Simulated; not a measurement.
A trial cell of BeS, before relaxation:

Space group P1 (No. 1). a = 3.332 Å, b = 3.332 Å, c = 5.332 Å, α = 90.00°, β = 90.00°, γ = 90.00°
```json
{"atom": "Be", "site": "1a", "symmetry": "1", "x": "0.0000", "y": "0.0000", "z": "0.7500"}
{"atom": "Be", "site": "1a", "symmetry": "1", "x": "0.3433", "y": "0.7632", "z": "0.5000"}
{"atom": "Be", "site": "1a", "symmetry": "1", "x": "0.7632", "y": "0.6567", "z": "0.0000"}
{"atom": "S", "site": "1a", "symmetry": "1", "x": "0.0000", "y": "0.0000", "z": "0.2500"}
{"atom": "S", "site": "1a", "symmetry": "1", "x": "0.6567", "y": "0.2368", "z": "0.5000"}
{"atom": "S", "site": "1a", "symmetry": "1", "x": "0.2368", "y": "0.3433", "z": "0.0000"}
```

Level of theory: DFT PBE, scalar-relativistic, plane waves, PAW. Cutoff 420 eV, Gaussian smearing, Γ-centred meshes. Cell and atoms relax first on a coarse mesh and then on a converged one. In between, the cell is made exact in the group found at 0.06 Å. The steps can't lower the symmetry of their start. No spin polarisation.

A guess keeps its type if space group and coordination stay and the shape of the cell changes little (axis ratios within about 15 %, angles within 6°); the volume may change.

Q: Does it keep its structure type, or change into something else?

A: It doesn't keep its type. The symmetry goes from P1 (No. 1) to F-43m (No. 216), and the primitive cell from 6 to 2 atoms. The end has the zinc blende type. The volume per atom grows by 46.9 %, from 9.9 to 14.5 Å³. The shortest distance goes from 1.89 Å (Be–S) to 2.11 Å (Be–S). Counting neighbours within 15 % of an atom's shortest distance, the start has Be 4, S 4 and the end Be 4, S 4. In detail, at the end Be has 4 S at 2.11 Å; around S lie 4 Be at 2.11 Å.

```cif
data_structure
_symmetry_space_group_name_H-M 'P 1'
_symmetry_Int_Tables_number 1
_cell_length_a 3.4481
_cell_length_b 3.4481
_cell_length_c 3.4481
_cell_angle_alpha 60.000
_cell_angle_beta 60.000
_cell_angle_gamma 60.000
_cell_volume 28.99
loop_
_atom_site_label
_atom_site_type_symbol
_atom_site_fract_x
_atom_site_fract_y
_atom_site_fract_z
_atom_site_occupancy
Be1 Be 0.25000 0.25000 0.25000 1
S1 S 0.00000 0.00000 0.00000 1
```

The last run used an 8×8×8 mesh for its 2-atom cell and Gaussian smearing of 0.02 eV. A later test with randomly moved atoms came back to the same energy, though modes that don't fit the test's cell weren't probed.

Wall-clock times, where recorded: PBE cell relaxation (3 runs, 2 to 6 atoms), 1.4 s to 3 min each; PBE single point (6 atoms), 8.7 s. They ran on one thread of Arm Neoverse V1. Launch command: `dft run input.yaml --threads 1 --pin off --max-ram 2560MiB --backend cpu --events-out ev --progress --plain --runs-dir out`. This isn't a like-for-like benchmark. The hosts were shared, and the program was a development build.
